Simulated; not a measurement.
# C: a trial structure relaxed, part 2 of 2

The task: take a trial cell of C to zero force and stress.

DFT PBE, scalar-relativistic, plane waves, PAW. Earlier steps stand in the parts before.

### Step 5. Spin check on a coarse mesh

File input.yaml:

```yaml
crystal:
  lattice:
    - [-1.18155686, 1.18155686, 2.0555181608]
    - [1.18155686, -1.18155686, 2.0555181608]
    - [1.18155686, 1.18155686, -2.0555181608]
  atoms:
    - { symbol: C, position: [0.8171315345, 0.8171315345, 0.0], spin: 1.0 }
    - { symbol: C, position: [0.1828684655, 0.1828684655, 0.0], spin: 1.0 }
basis:
  ecutwfc: 420
kpoints:
  mp_grid: { grid: [10, 10, 10] }
hamiltonian:
  xc: pbe
scf:
  occupations: { method: gaussian, width: 0.1 }
  lower_state_search: "off"
output:
  forces: true
  stress: true
  eigenvalues: true
  populations: true
magnetization:
  spin_polarized: true
```

Run with:

```sh
$ dft run input.yaml --threads 1 --pin off --max-ram 2560MiB --backend cpu --events-out ev --progress --plain --runs-dir out
```

What it wrote, shortened:

```text
[...]
SCF converged after 14 iterations
Magnetization: 0.0000 μB (4.0000 up, 4.0000 down)
Absolute magnetization: 0.0000 μB (∫|ρ↑−ρ↓|, with the PAW one-centre terms)
Spin contamination: 0.0000 ħ² per cell (⟨S²⟩ above its minimum at these occupations)
Per-site moments (μB) at R_I (Å): [(2.8882337798975992e-8, 0.6202175955902494), (2.8882337752906284e-8, 0.6202175955902494)]
Free energy (F): -497.914520 eV
[...]
E sigma→0 (E₀):  -497.913580 eV
Entropy (-TS):   -0.001881 eV (-0.941 meV/atom)
Fermi energy:    13.645969 eV
[...]
--- Forces (eV/Å), atoms counted from 1 ---
  atom   1  C     -0.00000000     0.00000000    -0.00085601
  atom   2  C      0.00000000     0.00000000     0.00085601
[...]
--- Stress (GPa, compression-positive) ---
       -0.016312      -0.000000       0.000000
       -0.000000      -0.016312      -0.000000
        0.000000       0.000000      -0.079345
  P = ⅓ Tr σ = -0.0373 GPa (-0.373 kbar)
--- Band table (eV; the first three rows and the last of 204) ---
  k-point 0 ↑: bands = ["-7.9916", "11.4235", "13.6315", "13.6315", "19.9737", "20.8663", "20.8663", "23.2868", "30.8030"]
[...]
--- Löwdin populations: 2 sites ---
  site symbol       q [e]    m [muB]
     0      C      3.9835     0.0000
     1      C      3.9835     0.0000
  spilling = 0.004130 (of n_electrons = 8.000000)
```

Wall time 3.6 s (1 thread of Arm Neoverse V1, shared host); peak memory 0.24 GiB.

By site:

```
atom  Löwdin electrons
  C1              3.98
  C2              3.98
```

The same cell is solved with trial moments on C. The largest site moment that stays is 0.00 μB and the cell's total 0.00 μB. The workflow keeps spin only above 0.25 μB on a site, so the next run goes without spin.

### Step 6. Final relaxation

The end of the coarse run is made exact in the group found at a tolerance of 0.06 Å and reduced to its primitive cell.

File input.yaml:

```yaml
crystal:
  lattice:
    - [-1.18155686, 1.18155686, 2.0555181608]
    - [1.18155686, -1.18155686, 2.0555181608]
    - [1.18155686, 1.18155686, -2.0555181608]
  atoms:
    - { symbol: C, position: [0.8171315345, 0.8171315345, 0.0] }
    - { symbol: C, position: [0.1828684655, 0.1828684655, 0.0] }
basis:
  ecutwfc: 420
kpoints:
  mp_grid: { grid: [32, 32, 32] }
hamiltonian:
  xc: pbe
scf:
  occupations: { method: gaussian, width: 0.1 }
output:
  forces: true
  stress: true
  eigenvalues: true
relax:
  adjacent_minimum: "off"
  f_tol: 0.01
  max_steps: 80
  cell: { stress_tol: 0.05 }
```

Run with:

```sh
$ dft run input.yaml --threads 1 --pin off --max-ram 2560MiB --backend cpu --events-out ev --progress --plain --runs-dir out
```

What it wrote:

```text
Warning: RAYON_NUM_THREADS=1 ignored (pool sized by the plan → 1); use --threads N
[... 8 set-up lines as earlier in the session ...]
Crystal: 2 atoms, lattice volume = 11.479 Å³
Basis set: ecut = 420 eV, 219 PW (Γ), exchange–correlation on 36×36×36 points (8 copies of the dense FFT grid, shifted against one another)
Bands: 8, of which v1, the nominal top of the filled ones, is band 4 counted from 1 (3 counted from 0)
[... 1 set-up line as earlier in the session ...]
Space group: I4/mmm (ITA 139), of the structure as read, at distance tolerance 2.3e-5 Å
k-points: 2393 of 32768
[... 6 set-up lines as earlier in the session ...]
SCF iter   1: F=—  HF=-497.913468 eV  |F-HF|=—  |Δ(HF+E_count)|=         —  Δρ=1.87e-2  dr2=1.57e-2  ethr=1.77e-3  ⟨swp⟩=4.6  Hψ=122934  notcnv=0
preconditioner: auto → none  [metal: Δε(μ)=0.002 eV  Ē_g=17.222 eV  σ=0.100 eV  W_gap=0.01  n_scr=0 (ndim 8)  ℏωp=31.0 eV  f_vac=0.000  D(μ)=0.38/eV (n_scr^D=0)]
SCF iter   2: F=—  HF=-497.910354 eV  |F-HF|=—  |Δ(HF+E_count)|=   3.11e-3  Δρ=8.16e-3  dr2=2.80e-3  ethr=1.96e-4  ⟨swp⟩=1.0  Hψ=38288  notcnv=0
SCF iter   3: F=—  HF=-497.909864 eV  |F-HF|=—  |Δ(HF+E_count)|=   4.90e-4  Δρ=3.74e-4  dr2=3.45e-6  ethr=3.50e-5  ⟨swp⟩=1.1  Hψ=19523  notcnv=0
SCF iter   4: F=—  HF=-497.909866 eV  |F-HF|=—  |Δ(HF+E_count)|=   2.36e-6  Δρ=7.52e-5  dr2=1.43e-7  ethr=4.32e-8  ⟨swp⟩=2.1  Hψ=27845  notcnv=0
iter 5 did not close the SCF: its close was put off for the readings that it lacked (scf_convergence_deferred on its scf_iter line)
SCF iter   5: F=-497.909867 eV  HF=-497.909867 eV  |F-HF|=7.68e-10  |Δ(HF+E_count)|=   2.52e-7  Δρ=5.85e-6  dr2=1.93e-9  ethr=1.79e-9  ⟨swp⟩=2.5  Hψ=28056  notcnv=0
SCF iter   6: F=-497.909867 eV  HF=-497.909867 eV  |F-HF|=2.16e-11  |Δ(HF+E_count)|=  9.30e-10  Δρ=1.27e-6  dr2=1.15e-10  ethr=2.41e-11  ⟨swp⟩=1.5  Hψ=62852  notcnv=0
the search or the solves at the SCF's close seem to have found levels that the self-consistency loop had missed (the run counts 1). By its estimate they hold under 1e-12 electrons; where the run keeps them, the occupations were computed again with them
SCF 1 converged in 6 iterations: F = -497.909867 eV  dr2 = 1.15e-10
relax step   1: F+E_penalty+E_count = -497.90986666 eV  Δ(F+E_penalty+E_count) = +0.000e0 eV  max|allowed force component| = 4.354e-3 eV/Å  Δτ_max = 0.0000 Å  P = -0.127 GPa  Ω = 11.479 Å³  (6 SCF iters, dr2 threshold 1.00e-7 eV, accepted)
Crystal: 2 atoms, lattice volume = 11.473 Å³
[... 2 set-up lines as earlier in the session ...]
iter 1 solved again at ethr=1.87e-7 eV; its pass at ethr=3.10e-3 eV (dr2=1.50e-5 eV) is discarded
SCF iter   1: F=—  HF=-497.910031 eV  |F-HF|=—  |Δ(HF+E_count)|=         —  Δρ=6.78e-4  dr2=1.96e-5  ethr=1.87e-7  ⟨swp⟩=2.1  Hψ=146276  notcnv=0
preconditioner: auto → none  [metal: Δε(μ)=0.002 eV  Ē_g=17.236 eV  σ=0.100 eV  W_gap=0.01  n_scr=0 (ndim 8)  ℏωp=31.0 eV  f_vac=0.000  D(μ)=0.39/eV (n_scr^D=0)]
SCF iter   2: F=—  HF=-497.910025 eV  |F-HF|=—  |Δ(HF+E_count)|=   6.00e-6  Δρ=3.08e-4  dr2=3.18e-6  ethr=1.87e-7  ⟨swp⟩=2.0  Hψ=27471  notcnv=0
iter 3 did not close the SCF: its close was put off for the readings that it lacked (scf_convergence_deferred on its scf_iter line)
SCF iter   3: F=-497.910024 eV  HF=-497.910024 eV  |F-HF|=1.49e-8  |Δ(HF+E_count)|=   3.43e-7  Δρ=3.25e-5  dr2=2.23e-8  ethr=3.98e-8  ⟨swp⟩=2.0  Hψ=28109  notcnv=0
iter 4 did not close the SCF: its close was put off for the readings that it lacked (scf_convergence_deferred on its scf_iter line)
SCF iter   4: F=-497.910024 eV  HF=-497.910024 eV  |F-HF|=1.52e-10  |Δ(HF+E_count)|=   1.56e-8  Δρ=2.68e-6  dr2=2.23e-10  ethr=2.78e-10  ⟨swp⟩=2.0  Hψ=27847  notcnv=0
iter 5 did not close the SCF: its close was put off for the readings that it lacked (scf_convergence_deferred on its scf_iter line)
SCF iter   5: F=-497.910024 eV  HF=-497.910024 eV  |F-HF|=2.27e-13  |Δ(HF+E_count)|=  1.66e-10  Δρ=7.60e-8  dr2=1.54e-13  ethr=2.79e-12  ⟨swp⟩=2.0  Hψ=28701  notcnv=0
SCF iter   6: F=-497.910024 eV  HF=-497.910024 eV  |F-HF|=0.00e0  |Δ(HF+E_count)|=  2.84e-13  Δρ=6.86e-9  dr2=1.75e-15  ethr=1.00e-12  ⟨swp⟩=1.0  Hψ=47860  notcnv=0
SCF 2 converged in 6 iterations: F = -497.910024 eV  dr2 = 1.75e-15
relax step   2: F+E_penalty+E_count = -497.91002418 eV  Δ(F+E_penalty+E_count) = -1.575e-4 eV  max|allowed force component| = 6.012e-2 eV/Å  Δτ_max = 0.0014 Å  P = +0.050 GPa  Ω = 11.473 Å³  energy of the carried Pulay correction = +3.220e-5 eV  (6 SCF iters, dr2 threshold 2.00e-7 eV, accepted)
Crystal: 2 atoms, lattice volume = 11.475 Å³
iter 1 solved again at ethr=1.50e-8 eV; its pass at ethr=3.10e-3 eV (dr2=1.20e-6 eV) is discarded
SCF iter   1: F=—  HF=-497.910090 eV  |F-HF|=—  |Δ(HF+E_count)|=         —  Δρ=2.12e-4  dr2=1.61e-6  ethr=1.50e-8  ⟨swp⟩=2.1  Hψ=146307  notcnv=0
preconditioner: auto → none  [metal: Δε(μ)=0.000 eV  Ē_g=17.233 eV  σ=0.100 eV  W_gap=0.00  n_scr=0 (ndim 8)  ℏωp=31.0 eV  f_vac=0.000  D(μ)=0.39/eV (n_scr^D=0)]
SCF iter   2: F=—  HF=-497.910089 eV  |F-HF|=—  |Δ(HF+E_count)|=   1.39e-6  Δρ=9.95e-5  dr2=2.88e-7  ethr=1.50e-8  ⟨swp⟩=2.0  Hψ=27145  notcnv=0
iter 3 did not close the SCF: its close was put off for the readings that it lacked (scf_convergence_deferred on its scf_iter line)
SCF iter   3: F=-497.910089 eV  HF=-497.910089 eV  |F-HF|=1.31e-9  |Δ(HF+E_count)|=   1.41e-9  Δρ=9.05e-6  dr2=1.61e-9  ethr=3.60e-9  ⟨swp⟩=2.0  Hψ=28172  notcnv=0
iter 4 did not close the SCF: its close was put off for the readings that it lacked (scf_convergence_deferred on its scf_iter line)
SCF iter   4: F=-497.910089 eV  HF=-497.910089 eV  |F-HF|=1.35e-11  |Δ(HF+E_count)|=   1.36e-9  Δρ=8.20e-7  dr2=2.10e-11  ethr=2.02e-11  ⟨swp⟩=2.0  Hψ=27984  notcnv=0
iter 5 did not close the SCF: its close was put off for the readings that it lacked (scf_convergence_deferred on its scf_iter line)
SCF iter   5: F=-497.910089 eV  HF=-497.910089 eV  |F-HF|=0.00e0  |Δ(HF+E_count)|=  1.47e-11  Δρ=2.26e-8  dr2=1.34e-14  ethr=1.00e-12  ⟨swp⟩=1.0  Hψ=19197  notcnv=0
SCF iter   6: F=-497.910089 eV  HF=-497.910089 eV  |F-HF|=5.68e-14  |Δ(HF+E_count)|=  1.71e-13  Δρ=3.23e-9  dr2=2.54e-16  ethr=1.00e-12  ⟨swp⟩=1.0  Hψ=47860  notcnv=0
SCF 3 converged in 6 iterations: F = -497.910089 eV  dr2 = 2.54e-16
relax step   3: F+E_penalty+E_count = -497.91008856 eV  Δ(F+E_penalty+E_count) = -6.438e-5 eV  max|allowed force component| = 2.726e-2 eV/Å  Δτ_max = 0.0007 Å  P = -0.003 GPa  Ω = 11.475 Å³  energy of the carried Pulay correction = +1.766e-5 eV  (6 SCF iters, dr2 threshold 2.00e-7 eV, accepted)
Crystal: 2 atoms, lattice volume = 11.477 Å³
iter 1 solved again at ethr=2.47e-8 eV; its pass at ethr=3.10e-3 eV (dr2=1.97e-6 eV) is discarded
SCF iter   1: F=—  HF=-497.910096 eV  |F-HF|=—  |Δ(HF+E_count)|=         —  Δρ=1.86e-4  dr2=2.16e-6  ethr=2.47e-8  ⟨swp⟩=1.9  Hψ=141126  notcnv=0
preconditioner: auto → none  [metal: Δε(μ)=0.001 eV  Ē_g=17.233 eV  σ=0.100 eV  W_gap=0.01  n_scr=0 (ndim 8)  ℏωp=31.0 eV  f_vac=0.000  D(μ)=0.39/eV (n_scr^D=0)]
SCF iter   2: F=—  HF=-497.910094 eV  |F-HF|=—  |Δ(HF+E_count)|=   1.83e-6  Δρ=7.58e-5  dr2=2.83e-7  ethr=2.47e-8  ⟨swp⟩=2.0  Hψ=27089  notcnv=0
iter 3 did not close the SCF: its close was put off for the readings that it lacked (scf_convergence_deferred on its scf_iter line)
SCF iter   3: F=-497.910094 eV  HF=-497.910094 eV  |F-HF|=1.11e-9  |Δ(HF+E_count)|=   6.17e-8  Δρ=9.01e-6  dr2=2.65e-9  ethr=3.54e-9  ⟨swp⟩=2.6  Hψ=29126  notcnv=0
iter 4 did not close the SCF: its close was put off for the readings that it lacked (scf_convergence_deferred on its scf_iter line)
SCF iter   4: F=-497.910094 eV  HF=-497.910094 eV  |F-HF|=5.74e-12  |Δ(HF+E_count)|=   1.18e-9  Δρ=4.85e-7  dr2=8.18e-12  ethr=3.31e-11  ⟨swp⟩=1.1  Hψ=19606  notcnv=0
iter 5 did not close the SCF: its close was put off for the readings that it lacked (scf_convergence_deferred on its scf_iter line)
SCF iter   5: F=-497.910094 eV  HF=-497.910094 eV  |F-HF|=2.84e-13  |Δ(HF+E_count)|=  7.62e-12  Δρ=3.99e-8  dr2=7.26e-14  ethr=1.00e-12  ⟨swp⟩=1.0  Hψ=19187  notcnv=0
SCF iter   6: F=-497.910094 eV  HF=-497.910094 eV  |F-HF|=1.14e-13  |Δ(HF+E_count)|=  5.68e-14  Δρ=5.26e-9  dr2=1.27e-15  ethr=1.00e-12  ⟨swp⟩=1.0  Hψ=47860  notcnv=0
SCF 4 converged in 6 iterations: F = -497.910094 eV  dr2 = 1.27e-15
relax step   4: F+E_penalty+E_count = -497.91009377 eV  Δ(F+E_penalty+E_count) = -5.210e-6 eV  max|allowed force component| = 1.810e-4 eV/Å  Δτ_max = 0.0004 Å  P = +0.031 GPa  Ω = 11.477 Å³  energy of the carried Pulay correction = +8.101e-6 eV  (6 SCF iters, dr2 threshold 1.96e-7 eV, accepted)
Initial wavefunctions: pseudopotential atomic-orbital guess (no wavefunctions were taken with the density)
iter 1 solved again at ethr=2.89e-8 eV; its pass at ethr=3.10e-3 eV (dr2=2.31e-6 eV) is discarded
SCF iter   1: F=—  HF=-497.910081 eV  |F-HF|=—  |Δ(HF+E_count)|=         —  Δρ=1.53e-5  dr2=2.99e-9  ethr=2.89e-8  ⟨swp⟩=3.3  Hψ=181098  notcnv=0
SCF iter   2: F=—  HF=-497.910080 eV  |F-HF|=—  |Δ(HF+E_count)|=   1.08e-6  Δρ=7.83e-6  dr2=7.61e-10  ethr=3.74e-11  ⟨swp⟩=2.3  Hψ=28018  notcnv=0
iter 3 did not close the SCF: its close was put off for the readings that it lacked (scf_convergence_deferred on its scf_iter line)
SCF iter   3: F=-497.910080 eV  HF=-497.910080 eV  |F-HF|=1.19e-12  |Δ(HF+E_count)|=   3.02e-9  Δρ=1.67e-7  dr2=7.99e-13  ethr=9.52e-12  ⟨swp⟩=2.4  Hψ=28104  notcnv=0
iter 4 did not close the SCF: its close was put off for the readings that it lacked (scf_convergence_deferred on its scf_iter line)
SCF iter   4: F=-497.910080 eV  HF=-497.910080 eV  |F-HF|=5.68e-14  |Δ(HF+E_count)|=  1.42e-12  Δρ=2.31e-8  dr2=1.47e-14  ethr=1.00e-12  ⟨swp⟩=1.0  Hψ=19145  notcnv=0
iter 5 did not close the SCF: its close was put off for the readings that it lacked (scf_convergence_deferred on its scf_iter line)
SCF iter   5: F=-497.910080 eV  HF=-497.910080 eV  |F-HF|=1.14e-13  |Δ(HF+E_count)|=  2.84e-13  Δρ=5.91e-9  dr2=9.82e-16  ethr=1.00e-12  ⟨swp⟩=1.0  Hψ=19144  notcnv=0
iter 6 did not close the SCF: its close was put off for the readings that it lacked (scf_convergence_deferred on its scf_iter line)
SCF iter   6: F=-497.910080 eV  HF=-497.910080 eV  |F-HF|=0.00e0  |Δ(HF+E_count)|=  1.14e-13  Δρ=8.49e-10  dr2=1.11e-17  ethr=1.00e-12  ⟨swp⟩=1.0  Hψ=19144  notcnv=0
SCF iter   7: F=-497.910080 eV  HF=-497.910080 eV  |F-HF|=5.68e-14  |Δ(HF+E_count)|=  2.27e-13  Δρ=1.67e-10  dr2=1.78e-18  ethr=1.00e-12  ⟨swp⟩=1.5  Hψ=49837  notcnv=0
SCF 5 converged in 7 iterations: F = -497.910080 eV  dr2 = 1.78e-18
relax step   5: F+E_penalty+E_count = -497.91007988 eV  Δ(F+E_penalty+E_count) = +1.388e-5 eV  max|allowed force component| = 4.213e-5 eV/Å  Δτ_max = 0.0000 Å  P = +0.030 GPa  Ω = 11.477 Å³  stress off target by 4.65e-2 GPa  SCF on the basis re-selected at this cell (its energy is not comparable with the rows above)  (7 SCF iters)
basis re-selected at this cell: Δ(F+E_penalty+E_count) = +1.388e-5 eV, ΔP = -0.001 GPa vs the last step (what re-selecting the basis moved, of the pressure what is left beyond the Pulay correction that the steps carried, after the strain that the cell walked since its last selection, with what the two solves' SCF thresholds leave and, on support functions, any second-order correction that the steps lacked; it is no measure of the basis error at this ecutwfc). This SCF's stress stands 4.65e-2 GPa from its target on what of the cell is left free (relax.cell.stress_tol is 5.00e-2 GPa) and its largest allowed force component is 4.21e-5 eV/Å (relax.f_tol is 1.00e-2 eV/Å): within both
SCF converged after 7 iterations
Free energy (F): -497.910080 eV
Harris-Foulkes:  -497.910080 eV  (|F-HF|=5.68e-14)
Internal energy: -497.908148 eV  (E = F + TS)
E sigma→0 (E₀):  -497.909114 eV
Entropy (-TS):   -0.001931 eV (-0.966 meV/atom)
Fermi energy:    13.478370 eV
--- Per-component energies (eV) ---
  E_band       = 39.723291
  E_kinetic    = 176.852709
  E_local      = -95.137064  (includes V_loc(G=0)·N_el)
  E_nonlocal   = 53.744783
  E_hartree    = 17.566748
  E_xc         = -95.985028
  E_vxc        = -119.110571  (∫ρ·V_xc dr)
  E_paw        = -197.211317  (= ΣΔE_a)
  E_vpaw       = -11.760072  (= ΣTr[D̂ρ^β])
  E_aug_tail   = 0.000010  (compensation charges beyond the density's cutoff)
  E_ewald      = -357.738989
  E_smearing   = -0.001931  (= −TS)
  E_closure    = 0.000000  (closes the sum)
  Σ components = -497.910080   (vs F -497.910080, Δ=0.00e0)
--- Forces (eV/Å), atoms counted from 1 ---
  atom   1  C      0.00000000    -0.00000000     0.00004213
  atom   2  C      0.00000000    -0.00000000    -0.00004213
  max |Σ_I F_I| component: 5.55e-17 eV/Å
--- Stress (GPa, compression-positive) ---
        0.046467      -0.000000       0.000000
       -0.000000       0.046467       0.000000
        0.000000       0.000000      -0.002899
  P = ⅓ Tr σ = 0.0300 GPa (0.300 kbar)
--- Band table (eV; the first three rows and the last of 2393) ---
  k-point 0: bands = ["-7.9929", "11.4213", "13.6347", "13.6347", "19.9949", "20.8414", "20.8414", "23.3422"]
  k-point 1: bands = ["-7.9506", "11.3589", "13.5285", "13.5477", "20.1201", "20.7834", "20.8186", "23.3775"]
  k-point 2: bands = ["-7.8237", "11.1781", "13.2260", "13.3087", "20.4712", "20.6122", "20.7299", "23.4847"]
  k-point 2392: bands = ["-1.6684", "-0.4387", "9.7041", "9.7041", "17.0968", "24.3053", "27.3214", "27.3214"]
--- Relaxed structure (4 steps of the walk, 4 accepted, 1 SCFs on fresh bases) ---
  F+E_penalty+E_count = -497.91007988 eV   max|allowed force component| = 4.213e-5 eV/Å   (the final SCF, on the basis selected at the relaxed cell)
  cell:  # Å, volume = 11.4771 Å³
    - [-1.1826011162843642, 1.1826011162843642, 2.051615671645039]
    - [1.1826011162843642, -1.1826011162843642, 2.051615671645039]
    - [1.1826011162843642, 1.1826011162843642, -2.051615671645039]
  atoms:
    - { symbol: C, position: [0.8170564672982294, 0.8170564672982294, 6.972617199297001e-36] }
    - { symbol: C, position: [0.1829435327017706, 0.1829435327017706, -2.3351944617413857e-36] }
```

Wall time 1.7 min (1 thread of Arm Neoverse V1, shared host); peak memory 0.61 GiB.

Relaxation path:

| step | energy from step 1 (eV/cell) | largest force component (eV/Å) | pressure (GPa) | volume (Å³) |
| --- | --- | --- | --- | --- |
| 1 | 0.0000 | 0.0044 | -0.13 | 11.48 |
| 2 | -0.0002 | 0.0601 | 0.05 | 11.47 |
| 3 | -0.0002 | 0.0273 | 0.00 | 11.48 |
| 4 | -0.0002 | 0.0002 | 0.03 | 11.48 |
| 5 | -0.0002 | 0.0000 | 0.03 | 11.48 |

Step 1 is the start. Step 5 repeats the geometry before it on a plane-wave basis chosen anew for that cell, so its energy need not be comparable with the rows above.

Lengths and angles in the start's conventional setting:

|  | before | after | change |
| --- | --- | --- | --- |
| a (Å) | 2.363 | 2.365 | +0.1 % |
| b (Å) | 2.363 | 2.365 | +0.1 % |
| c (Å) | 4.111 | 4.103 | -0.2 % |
| volume (Å³/atom) | 5.74 | 5.74 | 0.0 % |
| shortest distance (Å) | 1.504 | 1.501 | -0.1 % |
| space group (0.01 Å) | I4/mmm | I4/mmm | same |

The run keeps the 16 symmetry operations of the start, so it could not have lowered the symmetry.

### Step 7. Summary of results

The summary covers parts 1 to 2. Changes of volume or cell count from the first structure of part 1.

```
                              quantity                                                                      value
symmetry at the end (tolerance 0.05 Å)                                               space group I4/mmm (No. 139)
                     conventional cell  a = 2.365 Å, b = 2.365 Å, c = 4.103 Å, α = 90.00°, β = 90.00°, γ = 90.00°
                                volume                                                               5.74 Å³/atom
        energy over the standard state                                                              +1.99 eV/atom
                       gap on the mesh                                                               none (metal)
```

**Reading.** The space group I4/mmm (No. 139) is kept, and the volume per atom grows by 34.6 % from the first guess. It lies above the element's standard state, so it is metastable at best. No finished test with a distortion of lower symmetry is shown, so the end may be a saddle point. Other magnetic orders were not searched.
